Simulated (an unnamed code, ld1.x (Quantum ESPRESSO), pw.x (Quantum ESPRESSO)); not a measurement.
Equation-of-state test of one RRKJ potential (zinc)

zinc, norm-conserving RRKJ (Kleinman–Bylander form), made with ld1.x (Quantum ESPRESSO) 7.5 (PBE, scalar-relativistic). Core [Ar] 3d10, reference 4s1 4p1. Waves: 4s (bound): rc 2.15 bohr; 4p (bound): rc 2.60 bohr. Local part: all-electron potential smoothed inside 1.70 bohr (lloc = -1). Core correction: Bessel-smoothed model core, default radius (core density twice the valence density). rho0 = 0.001.

Atomic tests: cutoffs needed: 10 Ry and 30 Ry (the cutoffs (Ry, on a coarse ladder) from which the occupation-weighted sum of valence levels, in a spherical-Bessel basis at the reference potential, stays within 10 and 1 mRy of its value at 400 Ry); ghost test: no extra level below or beside the all-electron valence levels (s, p, d, f tested) (spherical-Bessel basis up to 400 Ry, 20 bohr box); largest excitation error: -93 meV (all-electron minus pseudo) for 4s0 4p1, out of 5 test configurations.

Crystal test: bcc Zn in pw.x 7.5, no spin, 15³ k-points, Fermi–Dirac smearing 0.01 Ry, cutoffs 50/200 Ry. The reference is all-electron LAPW (unnamed code) with the same functional, mesh and smearing; V0 and B0 come from Birch–Murnaghan fits to the pressures at five volumes. Errors are pseudo minus all-electron; Δ is the rms difference of the E(V) curves that follow from these fits, minima aligned, over ±6 % about the mean V0. Mesh and smearing are coarse, so the numbers serve the comparison and aren't converged zero-temperature values; the lattice is a test structure that the element need not adopt.

All-electron: a0 = 3.134 Å (V0 = 15.39 Å³/atom), B0 = 64.0 GPa.

Problem. How far does the potential miss the all-electron equation of state?

Solution. mean pressure error (GPa): -21.28. The pressure does not cross zero within the volumes sampled, so no fit is given. This is a poor potential for the solid. The pseudo pressure rises with volume over the whole range, a mechanical instability.

| V (Å³/atom) | P all-electron (GPa) | P pseudo (GPa) |
| --- | --- | --- |
| 14.468 | 4.67 | -20.48 |
| 14.848 | 2.51 | -20.47 |
| 15.229 | 0.67 | -20.39 |
| 15.610 | -0.89 | -20.24 |
| 15.990 | -2.22 | -20.05 |

Problem. At the middle volume, how do free energy and pressure move when the wave cutoff is lowered (ecutrho kept at four times it)?

Solution.

| cutoff (Ry) | shift of F (meV/atom) | shift of P (GPa) |
| --- | --- | --- |
| 22 | +20.0 | -0.31 |
| 30 | +5.1 | -0.26 |
| 40 | +0.1 | -0.00 |

Input at the middle volume:

```
&control
  calculation='scf', prefix='x', pseudo_dir='./', outdir='./tmp', tstress=.true., disk_io='none'
/
&system
  ibrav=0, nat=1, ntyp=1, ecutwfc=50, ecutrho=200, nbnd=8,
  occupations='smearing', smearing='fd', degauss=0.01
/
&electrons
  conv_thr=1e-09, mixing_beta=0.4, electron_maxstep=70
/
ATOMIC_SPECIES
Zn 1.0 Zn.UPF
CELL_PARAMETERS angstrom
  -1.56148254 1.56148254 1.56148254
  1.56148254 -1.56148254 1.56148254
  1.56148254 1.56148254 -1.56148254
ATOMIC_POSITIONS crystal
Zn 0.0000 0.0000 0.0000
K_POINTS automatic
15 15 15 0 0 0
```

```bash
pw.x < Zn.scf.in > Zn.scf.out
```

Lines of the output:

```
Message from routine setup:
     using ibrav=0 with symmetry is DISCOURAGED, use correct ibrav instead
     lattice parameter (alat)  =       5.1109  a.u.
     unit-cell volume          =     102.7704 (a.u.)^3
     number of electrons       =         2.00
     number of Kohn-Sham states=            8
     kinetic-energy cutoff     =      50.0000  Ry
     charge density cutoff     =     200.0000  Ry
     scf convergence threshold =      1.0E-09
     Exchange-correlation= PBE
     number of k points=   120  Fermi-Dirac smearing, width (Ry)=  0.0100
     iteration #  1     ecut=    50.00 Ry     beta= 0.40
     total energy              =      -7.70232973 Ry
     estimated scf accuracy    <       0.00198036 Ry
     iteration #  2     ecut=    50.00 Ry     beta= 0.40
     total energy              =      -7.70192963 Ry
     estimated scf accuracy    <       0.00065656 Ry
     iteration #  3     ecut=    50.00 Ry     beta= 0.40
     total energy              =      -7.70195027 Ry
     estimated scf accuracy    <       0.00000043 Ry
     iteration #  4     ecut=    50.00 Ry     beta= 0.40
     total energy              =      -7.70195080 Ry
     estimated scf accuracy    <          1.4E-09 Ry
     iteration #  5     ecut=    50.00 Ry     beta= 0.40
     the Fermi energy is     3.9597 ev
!    total energy              =      -7.70195080 Ry
     estimated scf accuracy    <          8.3E-10 Ry
     smearing contrib. (-TS)   =      -0.00150725 Ry
     The total energy is F=E-TS. E is the sum of the following terms:
     one-electron contribution =       1.57161448 Ry
     hartree contribution      =       0.00413714 Ry
     xc contribution           =      -6.80956570 Ry
     ewald contribution        =      -2.46662946 Ry
     convergence has been achieved in   5 iterations
          total   stress  (Ry/bohr**3)                   (kbar)     P=     -203.86
     Message from routine punch:
     Nothing written, as per user request (disk_io='none')
```

The run at the middle volume (120 k-points, 5 iterations) took about 5.4 s on one core of a shared host (Neoverse-V1, 64 threads, 495 GiB, load 16).
